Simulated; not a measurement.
## Lattice dynamics of SiC (Moissanite, P6_3mc)

How does SiC (Moissanite, P6_3mc) vibrate, and is this structure a minimum?

Main program and level: unnamed code; DFT LDA, scalar-relativistic, plane waves, PAW.

### 1. The starting structure

The structure is hexagonal, space group P6_3mc (No. 186). Conventional cell: a = 3.076 Å, b = 3.076 Å, c = 5.048 Å, α = 90.00°, β = 90.00°, γ = 120.00°. Si has 4 C at 1.87 to 1.94 Å nearest. Nearest to C lie 4 Si at 1.87 to 1.94 Å. Farther neighbours are not listed.

As a file:

```cif
data_structure
_symmetry_space_group_name_H-M 'P6_3mc'
_symmetry_Int_Tables_number 186
_cell_length_a 3.0760
_cell_length_b 3.0760
_cell_length_c 5.0480
_cell_angle_alpha 90.000
_cell_angle_beta 90.000
_cell_angle_gamma 120.000
_cell_volume 41.36
loop_
_atom_site_label
_atom_site_type_symbol
_atom_site_symmetry_multiplicity
_atom_site_Wyckoff_symbol
_atom_site_fract_x
_atom_site_fract_y
_atom_site_fract_z
_atom_site_occupancy
Si1 Si 2 b 0.33333 0.66667 0.00000 1
C1 C 2 b 0.33333 0.66667 0.38500 1
```

### 2. Coarse relaxation

A rough relaxation comes first, because large forces or stress need no tight tolerances yet.

The input, input.yaml:

```yaml
crystal:
  lattice:
    - [3.076, 0.0, 0.0]
    - [-1.538, 2.663894142, 0.0]
    - [0.0, 0.0, 5.048]
  atoms:
    - { symbol: Si, position: [0.3333333333, 0.6666666667, 0.0] }
    - { symbol: Si, position: [0.6666666667, 0.3333333333, 0.5] }
    - { symbol: C, position: [0.3333333333, 0.6666666667, 0.385] }
    - { symbol: C, position: [0.6666666667, 0.3333333333, 0.885] }
kpoints:
  mp_grid: { grid: [9, 9, 4] }
hamiltonian:
  xc: lda
scf:
  occupations: { method: gaussian, width: 0.1 }
output:
  forces: true
  stress: true
  eigenvalues: true
relax:
  adjacent_minimum: "off"
  f_tol: 0.05
  max_steps: 80
  cell: { stress_tol: 0.5 }
```

The run is started by

```bash
> dft run input.yaml --threads 4 --pin off --max-ram 7168MiB --backend cpu --events-out ev --progress --plain --runs-dir out
```

Numbers of over 12 decimals in the logs are rounded to 6 here.

The log of the run:

```text
The last accepted step is kept in <dir> (removed where the run ends without a failure and the disk answers)
Engine: dft, aarch64-unknown-linux-gnu
Pseudopotentials: kind: paw
Pseudopotential: Si, paw, valence charge 4, recommended cutoff 420 eV (normal), Si.paw
Pseudopotential: C, paw, valence charge 4, recommended cutoff 420 eV (normal), C.paw
Functional definition: SPW92
  exchange = slater_x
[...]
cell:  # Å, volume = 40.5829 Å³
    - [3.056766, 0.0, 0]
    - [-1.528383, 2.647237, 0]
    - [0, 0, 5.015201]
  atoms:
    - { symbol: Si, position: [0.333333, 0.666667, 0.00456148] }
    - { symbol: Si, position: [0.666667, 0.333333, 0.504561] }
    - { symbol: C, position: [0.333333, 0.666667, 0.380439] }
    - { symbol: C, position: [0.666667, 0.333333, 0.880439] }
[key lines of the parts left out:]
SCF converged after 4 iterations
Free energy (F): -1704.392645 eV
Fermi energy:    10.703569 eV
P = ⅓ Tr σ = -0.0283 GPa (-0.283 kbar)
```

Elapsed: 6.7 s, on 4 threads of Arm Neoverse N1, shared host; peak memory 0.31 GiB.

Step by step:

```csv
step,energy less that of the first step (eV),largest force component (eV/Å),pressure (GPa),volume (Å³)
1,0.0000,0.7310,-3.98,41.36
2,-0.0297,0.4331,-1.81,40.95
3,-0.0433,0.1633,1.23,40.38
4,-0.0473,0.0019,0.04,40.58
5*,-0.0455,0.0018,-0.03,40.58
```

Relaxation steps marked * repeat the geometry before them on a plane-wave basis chosen anew for their cell, so energy and pressure can jump there.

The run keeps the 12 symmetry operations that it works with, so distortions that break them were not tested.

```csv
"conventional cell, symmetrised",before,after,change
a (Å),3.076,3.057,-0.6 %
b (Å),3.076,3.057,-0.6 %
c (Å),5.048,5.015,-0.6 %
volume (Å³/atom),10.34,10.15,-1.9 %
```

The atoms that moved most (Å, as changes of fractional coordinates times the final cell):

```csv
atom,dx,dy,dz,length
Si2,0.000,0.000,0.023,0.023
C3,0.000,0.000,-0.023,0.023
C4,0.000,0.000,-0.023,0.023
Si1,0.000,0.000,0.023,0.023
```

The relaxed structure:

```cif
data_structure
_symmetry_space_group_name_H-M 'P 1'
_symmetry_Int_Tables_number 1
_cell_length_a 3.0568
_cell_length_b 3.0568
_cell_length_c 5.0152
_cell_angle_alpha 90.000
_cell_angle_beta 90.000
_cell_angle_gamma 120.000
_cell_volume 40.58
loop_
_atom_site_label
_atom_site_type_symbol
_atom_site_fract_x
_atom_site_fract_y
_atom_site_fract_z
_atom_site_occupancy
Si1 Si 0.33333 0.66667 0.00456 1
Si2 Si 0.66667 0.33333 0.50456 1
C3 C 0.33333 0.66667 0.38044 1
C4 C 0.66667 0.33333 0.88044 1
```

A gap read on the k-mesh alone can miss the band edges.

This step gave:

- pressure: -0.02835 GPa
- gap on the k-mesh: 2.135 eV
- volume per atom: 10.15 Å³
- direct gap on mesh: 3.954 eV

In this step the volume went from 10.34 to 10.15 Å³/atom.

### 3. Bringing the structure to rest

The cell and atoms are relaxed, since residual forces and stress would shift the frequencies.

The input, input.yaml:

```yaml
crystal:
  lattice:
    - [3.0567655217, 0.0, 0.0]
    - [-1.5283827609, 2.6472365952, 0.0]
    - [0.0, 0.0, 5.0152012557]
  atoms:
    - { symbol: Si, position: [0.3333333333, 0.6666666667, 0.0045614753] }
    - { symbol: Si, position: [0.6666666667, 0.3333333333, 0.5045614753] }
    - { symbol: C, position: [0.3333333333, 0.6666666667, 0.3804385247] }
    - { symbol: C, position: [0.6666666667, 0.3333333333, 0.8804385247] }
kpoints:
  mp_grid: { grid: [9, 9, 6] }
hamiltonian:
  xc: lda
scf:
  occupations: { method: gaussian, width: 0.02 }
output:
  forces: true
  stress: true
  eigenvalues: true
relax:
  adjacent_minimum: "off"
  f_tol: 0.005
  max_steps: 80
  cell: { stress_tol: 0.05 }
```

The log of the run:

```text
[...]
Crystal: 4 atoms, lattice volume = 40.583 Å³
Basis set: ecut = 420 eV, 785 PW (Γ)
Bands: 12, of which v1, the nominal top of the filled ones, is band 8 counted from 1 (7 counted from 0)
Symmetry: 12 space group operations
[...]
k-points: 48 of 486 (time reversal used)
[...]
--- Relaxed structure (2 steps of the walk, 2 accepted, 1 SCFs on fresh bases) ---
[...]
cell:  # Å, volume = 40.5803 Å³
    - [3.056361, 2.8863761482709374e-11, 0]
    - [-1.528181, 2.646886, 0]
    - [0, 0, 5.016201]
  atoms:
    - { symbol: Si, position: [0.333333, 0.666667, 0.00459697] }
    - { symbol: Si, position: [0.666667, 0.333333, 0.504597] }
    - { symbol: C, position: [0.333333, 0.666667, 0.380403] }
    - { symbol: C, position: [0.666667, 0.333333, 0.880403] }
[key lines of the parts left out:]
SCF converged after 4 iterations
Free energy (F): -1704.392124 eV
Fermi energy:    10.703921 eV
P = ⅓ Tr σ = -0.0127 GPa (-0.127 kbar)
```

Elapsed: 4.7 s, on 4 threads; peak memory 0.33 GiB.

Little changed from the start: no atom moved by 0.005 Å and no cell edge by 0.1 %.

Numbers from this step:

| Quantity | Value |
| --- | --- |
| pressure | -0.01268 GPa |
| gap on the k-mesh | 2.131 eV |
| direct gap on mesh | 3.956 eV |

In this step the volume went from 10.15 to 10.15 Å³/atom.

### 4. Relaxing to small forces for the phonons

Phonons need a cell at rest on their own settings, so the relaxation is repeated with tight tolerances on forces and stress, using the mesh and the filling of the phonon run that follows.

The input, input.yaml:

```yaml
crystal:
  lattice:
    - [3.056361135, 0.0, 0.0]
    - [-1.5281805675, 2.646886386, 0.0]
    - [0.0, 0.0, 5.0162014915]
  atoms:
    - { symbol: Si, position: [0.3333333333, 0.6666666667, 0.0045969707] }
    - { symbol: Si, position: [0.6666666667, 0.3333333333, 0.5045969707] }
    - { symbol: C, position: [0.3333333333, 0.6666666667, 0.3804030293] }
    - { symbol: C, position: [0.6666666667, 0.3333333333, 0.8804030293] }
kpoints:
  mp_grid: { grid: [9, 9, 6] }
hamiltonian:
  xc: lda
scf:
  occupations: { method: fixed }
output:
  forces: true
  stress: true
  eigenvalues: true
  write_density: true
  write_potential: true
  elf: true
  volumetric_format: npy
relax:
  adjacent_minimum: "off"
  f_tol: 0.001
  max_steps: 60
  cell: { stress_tol: 0.01 }
```

The log of the run:

```text
[...]
Crystal: 4 atoms, lattice volume = 40.580 Å³
Basis set: ecut = 420 eV, 785 PW (Γ)
Bands: 12, of which v1, the nominal top of the filled ones, is band 8 counted from 1 (7 counted from 0)
Symmetry: 12 space group operations
[...]
k-points: 48 of 486 (time reversal used)
[...]
--- Relaxed structure (2 steps of the walk, 2 accepted, 1 SCFs on fresh bases) ---
[...]
cell:  # Å, volume = 40.5791 Å³
    - [3.056438, 0.0, 0]
    - [-1.528219, 2.646953, 0]
    - [0, 0.0, 5.015803]
  atoms:
    - { symbol: Si, position: [0.333333, 0.666667, 0.00458757] }
    - { symbol: Si, position: [0.666667, 0.333333, 0.504588] }
    - { symbol: C, position: [0.333333, 0.666667, 0.380412] }
    - { symbol: C, position: [0.666667, 0.333333, 0.880412] }
[key lines of the parts left out:]
SCF converged after 4 iterations
Free energy (F): -1704.392141 eV
Fermi energy:    9.638661 eV
P = ⅓ Tr σ = -0.0060 GPa (-0.060 kbar)
```

The job ended after 5.1 s (4 threads; peak memory 0.33 GiB).

Little changed from the start: no atom moved by 0.005 Å and no cell edge by 0.1 %.

This step gave:

```
pressure          : -0.005997 GPa
gap on the k-mesh : 2.132 eV
volume per atom   : 10.14 Å³
```

Valence density in the ac plane at fractional y = 0.333, with atoms of Si and C within 0.2 Å of it. It is the smooth field of the valence electrons, not physical close to the nuclei.

Ten even steps from '_' (0.1 e/Å³) to '@' (1.9 e/Å³):
```
::........::--==**##%%%%##**==--
::........::--++##@@@@@@@@%%++--
::........::--++##@@@@@@@@%%**--
::..____....::==**@@@@@@@@##++--
..________..::--++##@@@@%%**==::
..__________..::==**####**==--..
____________..::--==++++==--::..
______________..::--====--::....
______________..::::------::....
____________......::::::::......
..________..........____........
..................__________....
::........::::::..________....::
::::::::::::::::..________..::::
::::::::::::::::::..____....::::
::::::::::::::::::..........::::
::::::::::::....................
..................________......
..............__________________
____......______________________
________________________________
________________________________
________________________________
....____........................
..............::::::----::::::..
::..........::--==++++++++==--::
```
Columns run along a (3.1 Å), rows up along c (5.0 Å). Atoms in or near the plane, at fractional coordinates: Si at (0.67, 0.50), C at (0.67, 0.88).

Electrostatic potential energy in the ac plane at fractional y = 0.333, with atoms of Si and C within 0.2 Å of it. With pseudopotentials it is smooth inside the atoms' cores, unlike the true potential.

Ten even steps from '_' (-54 eV) to '@' (12 eV):
```
%%%%%%##%%%%%%%%##==::::--**%%@@
@@%%%%%%%%%%@@%%++..______==##%%
@@@@@@@@@@@@@@##==________--##%%
@@@@@@@@@@@@@@%%++..______--##@@
@@@@@@@@@@@@@@%%**--....::**%%@@
@@@@@@@@@@@@@@@@%%##++++**%%@@@@
@@@@@@@@@@@@@@@@@@%%%%%%%%@@@@@@
@@@@@@@@@@@@@@@@@@%%%%%%%%%%@@@@
@@@@@@@@@@@@@@%%%%##******##%%@@
@@@@@@@@@@@@%%##**==------++##%%
@@@@@@@@@@@@%%**--..____..--++%%
%%@@@@@@@@@@%%++::________..==##
%%@@@@@@@@@@##++::________..==##
%%@@@@@@@@@@%%++::________::==##
@@@@@@@@@@@@%%##==::......--**%%
@@@@@@@@@@@@@@%%**==----==**##%%
@@@@@@@@@@@@@@@@%%##****##%%%%@@
@@@@@@@@@@@@@@@@@@%%%%%%%%@@@@@@
@@@@@@@@@@@@@@@@@@@@@@@@@@@@@@@@
@@@@@@@@@@@@@@@@@@@@@@@@@@@@@@@@
@@@@@@@@@@@@@@@@@@@@@@@@@@@@@@@@
@@@@@@@@@@@@@@@@@@@@@@@@@@@@@@@@
@@@@%%%%%%@@@@@@@@@@@@@@@@@@@@@@
@@%%%%%%%%%%@@@@@@@@@@@@@@@@@@@@
%%%%####%%%%@@@@@@@@@@@@@@@@@@@@
%%%%######%%%%@@%%##****##%%@@@@
```
Columns run along a (3.1 Å; values clipped at the 3rd and 97th percentile), rows up along c (5.0 Å). Atoms in or near the plane, at fractional coordinates: Si at (0.67, 0.50), C at (0.67, 0.88).

ELF in the ac plane at fractional y = 0.333, with atoms of Si and C within 0.2 Å of it. It is the smooth field of the valence electrons, not physical close to the nuclei.

Values, 22 rows by 16 columns, each cell a mean:
```
0.80 0.64 0.43 0.39 0.56 0.76 0.85 0.85 0.80 0.65 0.46 0.42 0.58 0.76 0.84 0.85
0.78 0.62 0.43 0.38 0.55 0.75 0.83 0.83 0.74 0.44 0.15 0.10 0.32 0.67 0.82 0.84
0.72 0.54 0.36 0.33 0.47 0.67 0.78 0.78 0.68 0.36 0.09 0.05 0.24 0.60 0.77 0.79
0.61 0.42 0.26 0.23 0.35 0.56 0.69 0.74 0.70 0.54 0.37 0.34 0.48 0.66 0.74 0.71
0.48 0.28 0.16 0.14 0.22 0.41 0.60 0.71 0.77 0.77 0.75 0.75 0.76 0.77 0.73 0.64
0.34 0.17 0.09 0.08 0.13 0.28 0.50 0.69 0.81 0.87 0.90 0.90 0.88 0.84 0.73 0.56
0.25 0.13 0.07 0.07 0.10 0.21 0.39 0.61 0.78 0.87 0.91 0.92 0.89 0.82 0.68 0.46
0.25 0.17 0.13 0.12 0.15 0.22 0.34 0.48 0.62 0.73 0.79 0.80 0.76 0.66 0.53 0.38
0.36 0.31 0.27 0.27 0.30 0.34 0.38 0.37 0.35 0.38 0.42 0.43 0.39 0.35 0.36 0.38
0.55 0.53 0.49 0.48 0.51 0.55 0.53 0.40 0.24 0.17 0.24 0.26 0.17 0.18 0.34 0.51
0.73 0.69 0.64 0.63 0.67 0.72 0.71 0.56 0.32 0.19 0.33 0.37 0.19 0.23 0.48 0.69
0.80 0.76 0.71 0.70 0.74 0.79 0.80 0.70 0.47 0.25 0.20 0.20 0.18 0.36 0.66 0.79
0.78 0.74 0.70 0.69 0.73 0.77 0.79 0.73 0.55 0.31 0.16 0.13 0.21 0.46 0.70 0.79
0.72 0.69 0.65 0.64 0.67 0.71 0.71 0.67 0.56 0.37 0.22 0.19 0.29 0.49 0.65 0.71
0.61 0.61 0.60 0.59 0.60 0.61 0.59 0.54 0.45 0.34 0.25 0.23 0.29 0.41 0.51 0.58
0.48 0.52 0.55 0.55 0.53 0.49 0.43 0.36 0.28 0.22 0.17 0.16 0.19 0.25 0.32 0.41
0.34 0.44 0.49 0.50 0.46 0.38 0.28 0.20 0.14 0.10 0.08 0.08 0.09 0.12 0.16 0.24
0.25 0.35 0.41 0.43 0.38 0.29 0.21 0.14 0.10 0.08 0.07 0.07 0.07 0.09 0.12 0.17
0.25 0.29 0.33 0.34 0.31 0.27 0.23 0.20 0.18 0.17 0.17 0.17 0.17 0.18 0.19 0.22
0.36 0.31 0.28 0.27 0.30 0.34 0.38 0.41 0.41 0.41 0.40 0.40 0.40 0.41 0.41 0.39
0.56 0.42 0.29 0.27 0.36 0.51 0.62 0.66 0.66 0.64 0.61 0.61 0.63 0.65 0.66 0.64
0.73 0.56 0.37 0.33 0.48 0.68 0.78 0.81 0.79 0.73 0.67 0.66 0.71 0.77 0.80 0.80
```
Columns run along a (3.1 Å), rows up along c (5.0 Å). Atoms in or near the plane, at fractional coordinates: Si at (0.67, 0.50), C at (0.67, 0.88).

The largest force component left is 0.60 meV/Å and the pressure is -0.006 GPa, within the tolerances set. The cell now holds 10.14 Å³/atom.

(Part 1 of 2 ends here.)

[Logs are printed without paths, hosts, clocks, repeated set-up lines and the standing remarks that a program may print on its own settings, such as how far it seeks lower states.]

[Hosts, paths, dates, database ids (printed as entryN), source tags and the programs' standing remarks are cut or masked in the printed files.]
